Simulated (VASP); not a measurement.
# AlCo: relaxation of the cell

AlCo, Pm-3m (no. 221), 2 atoms in the cell. PBE, DFT+U; PAW potentials Co, Al (PBE set).

The cell is changed on purpose: volume scaled by 1.03.

What the run is for: cell; Relaxation passes: 3.

## Input

INCAR.step1:
```
GGA = PE
ISPIN = 2
MAGMOM = 2 0
LORBIT = 11
LDAU = T
LDAUTYPE = 2
LDAUL = 2 -1
LDAUU = 3 0
LDAUJ = 0 0
ISMEAR = 1
SIGMA = 0.05
LWAVE = F
LCHARG = F
NSW = 80
PREC = Accurate
LASPH = T
LREAL = F
ALGO = Normal
EDIFF = 1E-6
NELM = 200
GGA_COMPAT = F
IBRION = 2
ISIF = 3
EDIFFG = -0.002
NELMIN = 4
ENCUT = 710
LMAXMIX = 4
KPAR = 2
POTIM = 0.5
```

INCAR.step4, as INCAR.step1 but for:
```
- NSW = 80
- IBRION = 2
- ISIF = 3
- EDIFFG = -0.002
- NELMIN = 4
- POTIM = 0.5
+ ISIF = 2
```

KPOINTS:
```
Automatic mesh
0
Gamma
  13 13 13
  0 0 0
```

POSCAR.step1:
```
AlCo
1.0
    2.8473199088      0.0000000000      0.0000000000
    0.0000000000      2.8473199088      0.0000000000
    0.0000000000      0.0000000000      2.8473199088
Co Al
1 1
Direct
    0.5000000000      0.5000000000      0.5000000000
    0.0000000000      0.0000000000      0.0000000000
```

Commands (each step's output is kept before the next begins):
```
cat potpaw_PBE.64/Co/POTCAR potpaw_PBE.64/Al/POTCAR > POTCAR
cp INCAR.step1 INCAR
cp POSCAR.step1 POSCAR
mpirun -np 2 vasp_std > vasp.out
cp CONTCAR POSCAR
mpirun -np 2 vasp_std > vasp.out
cp CONTCAR POSCAR
mpirun -np 2 vasp_std > vasp.out
cp CONTCAR POSCAR
cp INCAR.step4 INCAR
mpirun -np 2 vasp_std > vasp.out
```

## Result

- Volume (A^3): 22.953
- Pressure left (GPa): -0.02
- Ionic steps: 5
- SCF steps in all: 73

Ionic steps (each pass sets up its plane waves anew for its first cell):

| Pass | Step | Energy (eV) | Volume (A^3/atom) | Pressure (GPa) | SCF steps |
|---|---|---|---|---|---|
| 1 | 1 | -9.40213 | 11.5419 | -0.98 | 15 |
| 1 | 2 | -9.40225 | 11.4239 | 0.90 | 7 |
| 1 | 3 | -9.40252 | 11.4763 | -0.03 | 6 |
| 2 | 4 | -9.40251 | 11.4763 | -0.02 | 15 |
| 3 | 5 | -9.40251 | 11.4763 | -0.02 | 15 |

The volume after each pass is 11.4763, 11.4763, 11.4763 A^3/atom.

Limits: U on an itinerant metal swells the cell and the moments, so these show the settings, not the material.

VASP 6.6.1 took 250 s on 2 cores (Intel Xeon Platinum 8375C @ 2.90GHz (Ice Lake)), a shared host.
